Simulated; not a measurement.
# Electric field gradients in NbN₂

Method: DFT PBE, scalar-relativistic, plane waves, PAW. Plane waves to 420 eV; Γ-centred k mesh 14×14×8; Fermi-Dirac smearing of 0.15 eV. No spin polarisation.

Equilibrium structure at this level:
```yaml
crystal:
  lattice:
    - [3.65684, -1.46694, 0.01429]
    - [3.65684, 1.46694, 0.01429]
    - [-2.96990, 0.00000, 5.39230]
  atoms:
    - { symbol: Nb, position: [0.17815, 0.17815, 0.21346] }
    - { symbol: Nb, position: [0.82185, 0.82185, 0.78654] }
    - { symbol: N, position: [0.41588, 0.41588, 0.10475] }
    - { symbol: N, position: [0.58412, 0.58412, 0.89525] }
    - { symbol: N, position: [0.89868, 0.89868, 0.46980] }
    - { symbol: N, position: [0.10132, 0.10132, 0.53020] }
```

The cell was built by swapping an element in a database structure (itself possibly hypothetical) and relaxing; it need not be the stable form of this composition. In a metal these results depend on the k mesh and the smearing. Spin–orbit coupling is left out, which matters for gradients at heavy nuclei.

Give V_zz (10²¹ V/m²) and the asymmetry η at each distinct site.

Results:

```json
{"atom": "Nb (atom 1)", "V_zz": "-6.48", "η": "0.19"}
{"atom": "N (atom 3)", "V_zz": "-1.79", "η": "0.06"}
{"atom": "N (atom 5)", "V_zz": "5.54", "η": "0.35"}
```

Cost: 1 run of about 0.51 core-minutes, on Arm Neoverse V2 (shared hosts).